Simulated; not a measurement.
**Trial structures and their relaxed properties**

All numbers below come from an electronic-structure code, DFT r2SCAN, scalar-relativistic, plane waves, PAW. All cells share a 500 eV cutoff and Γ-centred k meshes spaced at most 0.3 Å⁻¹ (0.19 for metals, 2π included).

Each formula was placed on the sites of the named type and relaxed at zero pressure without lowering the symmetry. No run is spin-polarised. The smearing is 0.1 eV for metals and 0.01 to 0.02 eV otherwise. Formation energies are uncorrected and refer to the elements' standard structures at the same level.

For metals, differences of a few meV/atom aren't resolved.

```
formula started on type final group a or a / b (Å) c (Å) V (Å³/atom) E over elements (eV/atom) gap on mesh (eV)
  K2Br3       A-type sesquioxide P-3m1            5.59   6.69         36.3                      -1.39              0.00
  Al3As anti-BiF3 (D0_3) Fm-3m            6.50   6.50         17.1                       0.27              0.00
   Pd3S                     ReO3        Pm-3m            4.47   4.47         22.3                       0.18              0.00
ZnCd3Ni cubic perovskite Pm-3m            4.90   4.90         23.5                       0.37              0.00
  Zr3S2  anti-A-type sesquioxide P-3m1            4.16   6.29         18.9                          ?              0.00
  Al3As anti-ReO3        Pm-3m            5.01   5.01         31.5                          ?              0.00
```

(1) E over elements (eV/atom) of Zr3S2 on the anti-A-type sesquioxide type?

(2) E over elements (eV/atom) of Al3As on the anti-ReO3 type?

## Answers

(1) -1.08

(2) 1.07

Cost: 6 runs of about 9.3 core-minutes in all, on AMD EPYC 7R43 (Zen 3), Intel Xeon Platinum 8488C (Sapphire Rapids), Intel Xeon Platinum 8259CL (Skylake/Cascade Lake) and other processors (shared hosts).